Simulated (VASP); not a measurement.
# ZnSe, band structure: which settings are enough?

ZnSe, F-43m (no. 216), 2 atoms in the cell. HSEsol; PAW potentials Se, Zn (PBE set). VASP 6.6.1.

Wanted: band energies at the path's corners within 0.1 eV; gap on the path within 0.05 eV.

What the run is for: bands; Route: KPOINTS_OPT.

Band energies at the path's corners: the two highest filled and two next bands alone, counted from the valence top.

POSCAR:
```
ZnSe
1.0
    0.0000000000      2.8338000000      2.8338000000
    2.8338000000      0.0000000000      2.8338000000
    2.8338000000      2.8338000000      0.0000000000
Se Zn
1 1
Direct
    0.7500000000      0.7500000000      0.7500000000
    0.0000000000      0.0000000000      0.0000000000
```

The series start from Plane-wave cutoff (eV): 320; k-point mesh: 4 × 4 × 4; k points a path segment: 6; Electronic threshold (eV): 1e-6; Precision mode (PREC): Accurate; FFT grid for exact exchange (PRECFOCK): Fast; Reduction of the exchange mesh (NKRED): 1. Each series keeps the choices made before it, and each single choice may use up half of a tolerance. Times cover all steps of a run.

## Plane-wave cutoff (eV)

| Plane-wave cutoff (eV) | Band energies at the path's corners, largest deviation (eV) | Gap on the path (eV) | Time (s) |
|---|---|---|---|
| 220 | 0.03 | 2.313 | 441 |
| 280 | 0.00 | 2.300 | 700 |
| 320 | 0.00 | 2.299 | 670 |
| 360 | 0.00 | 2.301 | 629 |
| 440 | 0.00 | 2.303 | 1170 |
| 550 (reference) | 0.00 | 2.304 | 2154 |

Chosen: 220, the loosest value from which every tighter one stays within half of the tolerance.

## k-point mesh

| k-point mesh | Band energies at the path's corners, largest deviation (eV) | Gap on the path (eV) |
|---|---|---|
| 2 × 2 × 2 | 0.23 | 2.517 |
| 4 × 4 × 4 | 0.02 | 2.313 |
| 6 × 6 × 6 (reference) | 0.00 | 2.289 |

Chosen: 4 × 4 × 4.

## k points a path segment

| k points a path segment | Band energies at the path's corners, largest deviation (eV) | Gap on the path (eV) | Time (s) |
|---|---|---|---|
| 4 | 0.00 | 2.313 | 286 |
| 6 | 0.00 | 2.313 | 441 |
| 9 | 0.00 | 2.313 | 577 |
| 14 (reference) | 0.00 | 2.313 | 829 |

Chosen: 4.

## Electronic threshold (eV)

| Electronic threshold (eV) | Band energies at the path's corners, largest deviation (eV) | Gap on the path (eV) | Time (s) |
|---|---|---|---|
| 0.001 | 0.01 | 2.322 | 229 |
| 0.0001 | 0.00 | 2.315 | 232 |
| 1e-5 | 0.00 | 2.313 | 245 |
| 1e-6 | 0.00 | 2.313 | 286 |
| 1e-7 (reference) | 0.00 | 2.312 | 315 |

Chosen: 0.001.

A joint check of all choices isn't shown.

## The input

INCAR.step1:
```
ISMEAR = 0
SIGMA = 0.03
LWAVE = T
LCHARG = F
NBANDS = 21
PREC = Accurate
LASPH = T
LREAL = F
ALGO = Normal
EDIFF = 0.001
NELM = 120
GGA_COMPAT = F
ENCUT = 220
EFERMI = MIDGAP
GGA = PE
```

INCAR.step2, as INCAR.step1 but for:
```
- LWAVE = T
- GGA = PE
+ GGA = PS
+ LHFCALC = T
+ HFSCREEN = 0.2
+ LWAVE = F
+ PRECFOCK = Fast
+ ISTART = 1
```

KPOINTS:
```
Automatic mesh
0
Gamma
  4 4 4
  0 0 0
```

KPOINTS_OPT:
```
path GXWKGLUWLK,UX
4
line-mode
reciprocal
 0.0000000000  0.0000000000  0.0000000000  G
 0.5000000000  0.0000000000  0.5000000000  X

 0.5000000000  0.0000000000  0.5000000000  X
 0.5000000000  0.2500000000  0.7500000000  W

 0.5000000000  0.2500000000  0.7500000000  W
 0.3750000000  0.3750000000  0.7500000000  K

 0.3750000000  0.3750000000  0.7500000000  K
 0.0000000000  0.0000000000  0.0000000000  G

 0.0000000000  0.0000000000  0.0000000000  G
 0.5000000000  0.5000000000  0.5000000000  L

 0.5000000000  0.5000000000  0.5000000000  L
 0.6250000000  0.2500000000  0.6250000000  U

 0.6250000000  0.2500000000  0.6250000000  U
 0.5000000000  0.2500000000  0.7500000000  W

 0.5000000000  0.2500000000  0.7500000000  W
 0.5000000000  0.5000000000  0.5000000000  L

 0.5000000000  0.5000000000  0.5000000000  L
 0.3750000000  0.3750000000  0.7500000000  K

 0.6250000000  0.2500000000  0.6250000000  U
 0.5000000000  0.0000000000  0.5000000000  X
```

Commands (each step's output is kept before the next begins):
```
cat potpaw_PBE.64/Se/POTCAR potpaw_PBE.64/Zn/POTCAR > POTCAR
cp INCAR.step1 INCAR
mpirun -np 1 vasp_std > vasp.out
cp INCAR.step2 INCAR
mpirun -np 1 vasp_std > vasp.out
```

Limits: 4 points a segment give these numbers, but are too few to draw the bands.

The chosen input took VASP 6.6.1 229 s on 1 core (Intel Xeon Platinum 8259CL @ 2.50GHz (Skylake/Cascade Lake)), a shared host.

## An input that fails: fixed density with a functional that needs orbitals (with PRECFOCK = Fast)

VASP's message: Calculations where the Fock exchange is evaluated cannot be run with ICHARG>10. This includes hybrid-functional calculations, Hartree-Fock calculations, etc. Mind: To restart such a calculation, you need to provide the WAVECAR ….

Changes against the starting input:
```
(step 1)
- LWAVE = True
- LCHARG = False
- NELM = 120
- GGA = PE
+ GGA = PS
+ LHFCALC = True
+ HFSCREEN = 0.2
+ LWAVE = False
+ LCHARG = True
+ NELM = 75
+ PRECFOCK = Fast
+ ISTART = 1
(step 2)
- NELM = 120
+ NELM = 75
+ ICHARG = 11
```
